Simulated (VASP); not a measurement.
# BaO (P6_3/mmc) in VASP: a series of runs, part 2 of 2

VASP 6.6.1. Earlier steps stand in the parts before.

## 3. Relaxation of cell and atoms, PBE

This run uses another cell than the first one, of 24.10 Å³/atom, 0.956 times its volume.

The input, INCAR:

```
SYSTEM = BaO
PREC = Accurate
ENCUT = 600
EDIFF = 1E-7
ISMEAR = -1
SIGMA = 0.02
LREAL = .FALSE.
LASPH = .TRUE.
NELM = 100
ALGO = Fast
ISIF = 3
LWAVE = .FALSE.
LCHARG = .FALSE.
GGA = PE
IBRION = 2
NSW = 80
EDIFFG = -0.005
```

The input, KPOINTS:

```
Automatic mesh
0
G
  6 6 4
  0 0 0
```

The input, POSCAR:

```
BaO
1.0
    4.4655345075      0.0000000000      0.0000000000
   -2.2327672538      3.8672663250      0.0000000000
    0.0000000000      0.0000000000      5.5816215000
Ba O
2 2
Direct
    0.3333333333      0.6666666667      0.2500000000
    0.6666666667      0.3333333333      0.7500000000
    0.6666666667      0.3333333333      0.2500000000
    0.3333333333      0.6666666667      0.7500000000
```

Potentials or basis: VASP PAW PBE potentials, release 64 (Ba_sv, O).

The run is started by

```
$ cat potpaw_PBE.64/Ba_sv/POTCAR potpaw_PBE.64/O/POTCAR > POTCAR
$ mpirun -np 1 vasp_std > vasp.out
```

OUTCAR:

```text
SYSTEM = BaO
   PREC = Accurate
   ENCUT = 600
   EDIFF = 1E-7
   ISMEAR = -1
   LREAL = .FALSE.
   LASPH = .TRUE.
   NELM = 100
   ISIF = 3
   GGA = PE
   IBRION = 2
   NSW = 80
   EDIFFG = -0.005

 ion  position               nearest neighbor table
   1  0.333  0.667  0.250-   3 2.58   3 2.58   3 2.58   4 2.79   4 2.79   2 3.80   2 3.80   2 3.80
                             2 3.80   2 3.80   2 3.80
   2  0.667  0.333  0.750-   4 2.58   4 2.58   4 2.58   3 2.79   3 2.79   1 3.80   1 3.80   1 3.80
                             1 3.80   1 3.80   1 3.80
   3  0.667  0.333  0.250-   1 2.58   1 2.58   1 2.58   2 2.79   2 2.79
   4  0.333  0.667  0.750-   2 2.58   2 2.58   2 2.58   1 2.79   1 2.79

  LATTYP: Found a hexagonal cell.
 ALAT       =     4.4655345075
 C/A-ratio  =     1.2499335725

  Lattice vectors:

 A1 = (   4.4655345075,   0.0000000000,   0.0000000000)
 A2 = (  -2.2327672538,   3.8672663250,   0.0000000000)
 A3 = (   0.0000000000,   0.0000000000,   5.5816215000)

Analysis of symmetry for initial positions (statically):
=====================================================================
 Subroutine PRICEL returns:
 Original cell was already a primitive cell.

 Routine SETGRP: Setting up the symmetry group for a
 hexagonal supercell.

 Subroutine GETGRP returns: Found 24 space group operations
 (whereof 12 operations were pure point group operations)
 out of a pool of 24 trial point group operations.

The static configuration has the point symmetry D_3d.
 The point group associated with its full space group is D_6h.

Analysis of symmetry for dynamics (positions and initial velocities):
=====================================================================
 Subroutine PRICEL returns:
 Original cell was already a primitive cell.

 Routine SETGRP: Setting up the symmetry group for a
 hexagonal supercell.

 Subroutine GETGRP returns: Found 24 space group operations
 (whereof 12 operations were pure point group operations)
 out of a pool of 24 trial point group operations.

The dynamic configuration has the point symmetry D_3d.
 The point group associated with its full space group is D_6h.

 Subroutine INISYM returns: Found 24 space group operations
[... 104 lines left out ...]
   ISYM   =      2    0-nonsym 1-usesym 2-fastsym
   POTIM  = 0.5000    time-step for ionic-motion
   TEBEG  =    0.0;   TEEND  =   0.0 temperature during run
   PSTRESS=    0.0 pullay stress
   NELECT =      32.0000    total number of electrons
   NUPDOWN=      -1.0000    fix difference up-down
   EMIN   =  10.00;   EMAX   =-10.00  energy-range for DOS
   EFERMI =   0.00;   METHOD = LEGACY
   ISMEAR =    -1;   SIGMA  =   0.02  broadening in eV -4-tet -1-fermi 0-gaus
   EFERMI_NEDOS =   21; number of points for ismear=-14 and -15
   IALGO  =     68    algorithm
   IMIX   =      4    mixing-type and parameters
     AMIX     =   0.40;   BMIX     =  1.00
     AMIX_MAG =   1.60;   BMIX_MAG =  1.00
  volume/ion in A,a.u.               =      24.10       162.62
  Fermi-wavevector in a.u.,A,eV,Ry     =   1.133563  2.142123 17.483000  1.284964
  Thomas-Fermi vector in A             =   2.270266
   LORBIT       =      0    0 simple, 1 ext, 2 COOP (PROOUT), +10 PAW based schemes
   GGA     = PE    functional components
   LHFCALC =     F    Hartree Fock is set to
   AEXX    =    0.0000 exact exchange contribution
   IVDW    =     0    specifies the selected vdW correction
   LEPSILON=     F    determine dielectric tensor
   LRPA    =     F    only Hartree local field effects (RPA)
 conjugate gradient relaxation of ions
 non-spin polarized calculation
 RMM-DIIS sequential band-by-band and
  energy-cutoff  :      600.00
  volume of cell :       96.39
 maximum number of plane-waves:      3252
 NGX is ok and might be reduce to    36
   NGX = 17   NGY = 17   NGZ = 23

--------------------------------------- Ionic step        1  -------------------------------------------

 number of electron      32.0000010 magnetization

 Free energy of the ion-electron system (eV)
  ---------------------------------------------------
  ext. energy  EPLUGINS =         0.00000000
  ---------------------------------------------------
  free energy    TOTEN  =       -23.48763056 eV

  energy without entropy =      -23.48763056  energy(sigma->0) =      -23.48763056

 E-fermi :   1.7635     XC(G=0):  -8.7956

 val. band max:        1.3327233718   @ k =   0.3333   0.3333   0.0000
 cond. band min:       3.6161229768   @ k =   0.3333   0.3333   0.0000
 fundamental gap:      2.2833996051
 Fermi energy:         1.7635490495

 k-point     1 :       0.0000    0.0000    0.0000
  band No.  band energies     occupation
      1     -24.4947      2.00000
      2     -24.1430      2.00000
      3     -14.0400      2.00000
      4     -13.8227      2.00000
      5     -10.5311      2.00000
      6      -9.7556      2.00000
[... 737 lines left out ...]
--------------------------------------- Ionic step        8  -------------------------------------------

 number of electron      32.0000003 magnetization

 Free energy of the ion-electron system (eV)
  ---------------------------------------------------
  ext. energy  EPLUGINS =         0.00000000
  ---------------------------------------------------
  free energy    TOTEN  =       -23.57786914 eV

  energy without entropy =      -23.57786914  energy(sigma->0) =      -23.57786914

 E-fermi :   1.4067     XC(G=0):  -8.5081

 val. band max:        0.8986207694   @ k =   0.3333   0.3333   0.0000
 cond. band min:       3.1688338998   @ k =   0.0000   0.0000   0.0000
 fundamental gap:      2.2702131303
 Fermi energy:         1.4066700312

 k-point     1 :       0.0000    0.0000    0.0000
  band No.  band energies     occupation
      1     -24.9321      2.00000
      2     -24.6578      2.00000
      3     -14.1881      2.00000
      4     -14.0343      2.00000
      5     -10.8199      2.00000
      6     -10.1971      2.00000
[... 503 lines left out ...]
  FREE ENERGIE OF THE ION-ELECTRON SYSTEM (eV)
  ---------------------------------------------------
  free  energy   TOTEN  =       -23.5778691444 eV

  energy  without entropy=      -23.5778691444  energy(sigma->0) =      -23.57786914

 reached required accuracy - stopping structural energy minimisation
```

OSZICAR:

```text
N       E                     dE             d eps       ncg     rms          rms(c)
DAV:   1     0.258825694230E+03    0.25883E+03   -0.16914E+04   840   0.161E+03
DAV:   2    -0.134821520879E+02   -0.27231E+03   -0.26180E+03  1368   0.308E+02
DAV:   3    -0.296358704507E+02   -0.16154E+02   -0.16061E+02  1028   0.838E+01
[... 104 lines left out ...]
RMM:   5    -0.235778662960E+02   -0.34743E-09   -0.89168E-06   910   0.185E-02    0.417E-03
RMM:   6    -0.235778682217E+02   -0.19256E-05   -0.39103E-06   917   0.101E-02    0.138E-03
RMM:   7    -0.235778694381E+02   -0.12165E-05   -0.11218E-06   796   0.451E-03    0.222E-03
RMM:   8    -0.235778692438E+02    0.19431E-06   -0.31266E-07   565   0.317E-03    0.135E-03
RMM:   9    -0.235778691444E+02    0.99366E-07   -0.41385E-07   648   0.305E-03
   8 F= -.23577869E+02 E0= -.23577869E+02  d E =-.109944E-04
```

CONTCAR:

```text
BaO
   1.00000000000000
     4.5914147001870687   -0.0000000000016328   -0.0000000000000000
    -2.2957073501463583    3.9762817697035535    0.0000000000000000
     0.0000000000000000    0.0000000000000000    5.6474222581926341
  Ba              O
     2     2
Direct
     0.3333333332999970    0.6666666667000030    0.2500000000000000
     0.6666666667000030    0.3333333332999970    0.7500000000000000
     0.6666666667000030    0.3333333332999970    0.2500000000000000
     0.3333333332999970    0.6666666667000030    0.7500000000000000

  0.00000000E+00  0.00000000E+00  0.00000000E+00
  0.00000000E+00  0.00000000E+00  0.00000000E+00
  0.00000000E+00  0.00000000E+00  0.00000000E+00
  0.00000000E+00  0.00000000E+00  0.00000000E+00
```

Run time: 4 min. Hardware: 1 thread of Intel Xeon Platinum 8488C (Sapphire Rapids), shared host; peak memory 0.27 GiB.

Results:

```yaml
Free_energy: -23.5779 eV
Relaxed_volume: 25.78 Å³/atom
Relaxed_cell: a = 4.591 Å, b = 4.591 Å, c = 5.647 Å, α = 90.00°, β = 90.00°, γ = 120.00°
Space_group_after_relaxing_to_0.05_Å: P6_3/mmc (No. 194)
Energy_gained_by_relaxing: 22.6 meV/atom
Ionic_steps: 8
Pressure_after_relaxing: 0.0 GPa
Band_gap_on_the_k_mesh: 2.27 eV, indirect (least direct gap 2.28 eV)
```

The path:
```tsv
step	energy change (eV)	largest force (eV/Å)	pressure (GPa)	volume (Å³)
1	0.0000	0.0000	4.37	96.39
2	-0.0779	0.0000	-1.35	105.85
3	-0.0891	0.0000	-0.03	103.19
4	-0.0891	0.0000	-0.11	103.33
5	-0.0899	0.0000	-0.08	103.29
6	-0.0902	0.0000	-0.05	103.24
7	-0.0902	0.0000	-0.05	103.24
8	-0.0902	0.0000	0.02	103.10
```

Final structure:
```
Ba O
1.0
     4.59141    0.00000    0.00000
    -2.29571    3.97628    0.00000
     0.00000    0.00000    5.64742
Ba O
2 2
Direct
  0.33333 0.66667 0.25000
  0.66667 0.33333 0.75000
  0.66667 0.33333 0.25000
  0.33333 0.66667 0.75000
```

Caveat: spin-orbit coupling is left out, which moves the levels of the heavy elements.
